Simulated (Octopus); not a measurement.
**NaCl under changes of volume**

One of the cells (21.813 Å³/atom); the others are scaled copies at fixed shape and fractional positions:

```
CELL_PARAMETERS angstrom
0.00000 2.79406 2.79406
2.79406 0.00000 2.79406
2.79406 2.79406 0.00000
ATOMIC_POSITIONS crystal
Cl 0.50000 0.50000 0.50000
Na 0.00000 0.00000 0.00000
```

The cell is a database's computed one.

| Quantity | Value |
| --- | --- |
| Program | Octopus 16.4 |
| Functional | PBEsol |
| Potentials or basis | pseudodojo_pbesol (PseudoDojo 0.4, PBEsol) |
| Grid spacing | 0.127 Å |
| k mesh | 8 × 8 × 8 |
| Occupations | fermi-dirac, width 0.05 eV |
| Spin | no spin polarisation |

```tsv
volume (Å³/atom)	energy over the lowest point (meV/atom)	gap on the mesh (eV)
20.504	14.34	5.29
20.940	7.97	5.20
21.376	4.13	5.12
21.813	1.77	5.04
22.249	0.00	4.97
22.685	?	?
23.121	3.48	4.83
```

Problem. What does the run at 22.685 Å³/atom give?

Solution. Energy over the lowest point 0.97 meV/atom; gap on the mesh 4.90 eV.

Worked out: A Birch-Murnaghan fit of order 3 (a polynomial in V^(-2/3)) to the other rows has its minimum at 22.29 Å³/atom with B0 = V·E''(V) = 31 GPa (rough, since the energies scatter). It gives 1.06 meV/atom at 22.685 Å³/atom, against the run's 0.97. A straight line through the other rows of the gap, of slope -3.81 eV per unit of ln V (its deformation potential), gives 4.90 eV, against the run's 4.90.

Energies are extrapolated to zero smearing.

Timing: 7 timed runs behind this (PBEsol equation of state; inputs of 2 atoms) took 4.7 to 5.7 min of wall time each (median 5 min), on one thread of Arm Neoverse V2. Launch command: `OMP_NUM_THREADS=1 octopus > out.log`. The hosts were shared with other jobs.
